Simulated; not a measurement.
Structure optimisation: tantalum, diamond

Method: DFT, BLYP, plane waves (420 eV) with PAW, scalar-relativistic. The PAW files were generated under PBE, with cores re-solved for the functional.

k-point mesh 9×9×9, Fermi-Dirac smearing 0.1 eV, no spin polarisation. Cell and atoms relax.

Starting structure:

```yaml
crystal:
  lattice:
    - [0.0, 2.8998653517, 2.8998653517]
    - [2.8998653517, 0.0, 2.8998653517]
    - [2.8998653517, 2.8998653517, 0.0]
  atoms:
    - { symbol: Ta, position: [0.125, 0.125, 0.125] }
    - { symbol: Ta, position: [0.875, 0.875, 0.875] }
hamiltonian:
  xc: blyp
  pseudopotentials:
    kind: paw
    paw:
      Ta: "pseudopotentials/Ta.paw"
basis:
  ecutwfc: 420
  fft_grid_basis: typed
kpoints:
  mp_grid: { grid: [9, 9, 9], shift: [0, 0, 0] }
magnetization:
  spin_polarized: false
scf:
  occupations: { method: fermi_dirac, width: 0.1 }
relax:
  max_steps: 60
  f_tol: 0.01
  cell: {}
```

Q: What cell does the relaxation end in?

A: Fd-3m with a = 6.205 Å; 29.87 Å³ per atom against 24.39 at the start (22.5 %).

Q: How much energy does the relaxation gain?

A: 267.7 meV per atom.

Time and hardware: the BLYP relaxation behind this (2 atoms in its input) took 3.6 s on 2 threads of Intel Xeon Platinum 8375C (Ice Lake). The host was shared, so the time is rough. The program was a development build.
